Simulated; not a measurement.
Recipe of this trial structure of LiTaF6: 6-connected net, bridging atoms on its edges, bridges bent (P-6m2, No. 187). Its size is a rough estimate.

```
CELL_PARAMETERS angstrom
5.60129 0.00000 0.00000
-2.80064 4.85086 0.00000
0.00000 0.00000 5.40665
ATOMIC_POSITIONS crystal
Li 0.66667 0.33333 0.00000
Ta 0.33333 0.66667 0.50000
F 0.50608 0.01216 0.83905
F 0.50608 0.49392 0.83905
F 0.98784 0.49392 0.83905
F 0.50608 0.01216 0.16095
F 0.50608 0.49392 0.16095
F 0.98784 0.49392 0.16095
```

Theory: DFT PBE, scalar-relativistic, plane waves, PAW. Cutoff 420 eV, Gaussian smearing, Γ-centred meshes. Cell and atoms relax first on a coarse mesh and then on a converged one. In between, the cell is made exact in the group found at 0.06 Å. The steps can't lower the symmetry of their start. No spin polarisation.

A guess keeps its type if space group and coordination stay and the shape of the cell changes little (axis ratios within about 15 %, angles within 6°); the volume may change.

Task: Will the relaxed cell still be of the starting type?

Result: It keeps its type. The symmetry stays P-6m2 (No. 187). The volume per atom shrinks by 10.6 %, from 18.4 to 16.4 Å³. The shortest distance goes from 1.74 Å (F–F) to 1.92 Å (Ta–F). The ratio c/a of the conventional cell changes by a factor of 0.98. Counting neighbours within 15 % of an atom's shortest distance, the start has F 2, Li 6, Ta 6 and the end F 2, Li 6, Ta 6.

The last run used a 6×6×6 mesh for its 8-atom cell and Gaussian smearing of 0.02 eV. Spin–orbit coupling, which can matter for Ta, is left out. A later test with randomly moved atoms led to a structure 70 meV/atom lower, so this end is a saddle point or a shallow minimum.

Wall-clock times with 8 atoms in the input, where recorded: PBE single point, 18 s; PBE cell relaxation (2 runs), 62 s to 3.4 min each. They ran on one thread of Arm Neoverse N1. Launch command: `dft run input.yaml --threads 1 --pin off --max-ram 2560MiB --backend cpu --events-out ev --progress --plain --runs-dir out`. This isn't a like-for-like benchmark. The hosts were shared, so the times are rough. The program was a development build.
